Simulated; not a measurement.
Input and output of a band-structure calculation on InBi, h-MgO type (a plane-wave code, PBE). Cell and atoms come from a relaxation with r2SCAN.

Input (YAML):
```yaml
crystal:
  lattice:
    - [5.2058135692, 0.0, 0.0]
    - [-2.6029067846, 4.5083667983, 0.0]
    - [0.0, 0.0, 6.3110038711]
  atoms:
    - { symbol: In, position: [0.3333333333, 0.6666666667, 0.25] }
    - { symbol: In, position: [0.6666666667, 0.3333333333, 0.75] }
    - { symbol: Bi, position: [0.6666666667, 0.3333333333, 0.25] }
    - { symbol: Bi, position: [0.3333333333, 0.6666666667, 0.75] }
kpoints:
  mp_grid: { grid: [6, 6, 4] }
  band_path:
    path:
      - [[0.0, 0.0, 0.0], [0.5, 0.0, 0.0], [0.333333333333, 0.333333333333, 0.0], [0.0, 0.0, 0.0], [0.0, 0.0, 0.5], [0.5, 0.0, 0.5], [0.333333333333, 0.333333333333, 0.5], [0.0, 0.0, 0.5]]
      - [[0.5, 0.0, 0.5], [0.5, 0.0, 0.0]]
      - [[0.333333333333, 0.333333333333, 0.5], [0.333333333333, 0.333333333333, 0.0]]
    npoints: 10
hamiltonian:
  xc: pbe
scf:
  occupations: { method: fermi_dirac, width: 0.02 }
  n_extra_bands: 5
output:
  forces: true
  stress: true
  eigenvalues: true
```

Command: `dft run input.yaml --threads 2 --pin off --max-ram 2211MiB --backend cpu --events-out ev --progress --plain --runs-dir out`.

**Question.** What does the program print?

**Answer.** The log, with set-up remarks and timings taken out:
```
scf.n_extra_bands = 5 over 28 filled bands (N_el = 56.0): the run solves 33 bands
Pseudopotential: In, paw, valence charge 13, recommended cutoff 420 eV (normal)
Pseudopotential: Bi, paw, valence charge 15, recommended cutoff 420 eV (normal)
Functional definition: PBE
Crystal: 4 atoms, lattice volume = 148.117 Å³
Basis set: ecut = 420 eV, 2895 PW (Γ)
Symmetry: 24 space group operations
Space group: P63/mmc (ITA 194)
k-points: 21 of 144
SCF iter   1: HF=-35988.216987 eV  Δρ=9.76e-4  dr2=2.21e-3
SCF iter   2: HF=-35988.217395 eV  Δρ=3.62e-4  dr2=2.13e-4
SCF iter   3: HF=-35988.217484 eV  Δρ=2.43e-4  dr2=8.74e-5
SCF iter   4: HF=-35988.217429 eV  Δρ=4.97e-5  dr2=2.86e-6
SCF iter   5: HF=-35988.217430 eV  Δρ=8.18e-6  dr2=1.15e-7
SCF iter   6: HF=-35988.217430 eV  Δρ=3.10e-6  dr2=1.01e-8
SCF 1 converged in 6 iterations: F = -35988.217430 eV  dr2 = 1.01e-8
NSCF: frozen V_eff on 93 k-points
Free energy (F): -35988.217430 eV
Internal energy: -35988.212184 eV  (E = F + TS)
E sigma→0 (E₀):  -35988.214807 eV
Entropy (-TS):   -0.005245 eV (-1.311 meV/atom)
Fermi energy:    7.440008 eV
--- Stress (GPa, compression-positive) ---
        1.319015       0.000000       0.000000
        0.000000       1.319015       0.000000
        0.000000       0.000000       1.065149
  P = ⅓ Tr σ = 1.2344 GPa (12.344 kbar)
```
Iteration counts and the last digits belong to this one run.

Levels along the path, in eV from the valence top (v1 is the last filled band, c1 the first empty one):
```
point  distance (1/Å)     v1     c1
    Γ            0.00  -0.75  -0.75
    ·            0.35  -1.42  -1.07
    M            0.70  -1.40  -1.38
    ·            0.90  -1.79  -0.41
    K            1.10  -2.05   1.14
    ·            1.50  -1.38  -0.89
    Γ            1.90  -0.75  -0.75
    ·            2.15  -1.08  -1.08
    A            2.40  -1.78  -0.28
    ·            2.75  -1.23   0.27
    L            3.10  -1.08   0.73
    ·            3.30  -0.41   1.16
    H            3.50   0.00   1.57
    ·            3.90  -0.90   0.59
    A            4.31  -1.78  -0.28
    L            4.31  -1.08   0.73
    ·            4.50  -0.90  -0.78
    ·            4.75  -1.40  -1.39
    M            4.80  -1.40  -1.38
    H            4.80   0.00   1.57
    ·            4.95  -0.90   1.61
    ·            5.20  -2.14   1.18
    K            5.30  -2.05   1.14
```

PBE gives no gap: the lowest nominally empty band dips 1.39 eV below the top of the last filled one (its bottom at L–M (0.90 of the way from L), the top at H), so the cell is a metal or semimetal at this level. Edges are sought over the mesh and the listed points. At this geometry PBE finds +1.23 GPa, compression counted positive: its own equilibrium volume is larger.

Simulation only: spin-unpolarised, and no claim that this is the phase found in nature.

Spin-orbit coupling is left out, which matters wherever the heavy atoms make up the band edges.

Where bands overlap, v1 and c1 are numbered by the electron count and aren't everywhere filled or empty.

Wall time of the runs with 4 atoms in the input: PBE band structure, 20 s; PBE relaxation, 31 s; r2SCAN relaxation, 62 s. They ran on 2 threads (processor not recorded). Each time covers all that its run computed. The program was a development build.
